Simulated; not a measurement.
Relaxed sheet of WS₂ (a trial structure of the 1H type):

```
W S
1.0
     3.15948    0.00000    0.00000
    -1.57974    2.73619    0.00000
     0.00000    0.00000   32.00000
W S
1 2
Direct
  0.00000 0.00000 0.50000
  0.33333 0.66667 0.54925
  0.33333 0.66667 0.45075
```

Level of theory: DFT PBE+D3(BJ), scalar-relativistic, plane waves, PAW. Cutoff 420 eV; k points 12×12×1 on the computed 3-atom cell (Γ-centred); Gaussian smearing, width 0.02 eV; no spin polarisation. The sheet is isolated along c (Coulomb cut-off).

Atoms relax at each strain; stress is positive in compression. Unstrained: gap 1.92 eV, thickness 3.152 Å.

**Question.** How does it respond to strain along x (y held) of -2, +2, +5 %?

**Answer.**
```tsv
strain (%)	ΔE (meV/cell)	σxx (N/m)	σyy (N/m)	gap	thickness (Å)
-2	17.3	3.29	0.59	1.92 eV	3.175
+2	15.6	-2.81	-0.62	1.78 eV	3.129
+5	90.1	-6.26	-1.59	1.42 eV	3.096
```

Spin-orbit coupling is left out, which matters for the bands of heavy elements.

Time and hardware: 4 of the runs behind this (inputs of 3 atoms) took 16 to 57 s of wall time each, on one thread of Intel Xeon 6975P-C (Granite Rapids). The hosts were shared, so the times are rough. The program was a development build.
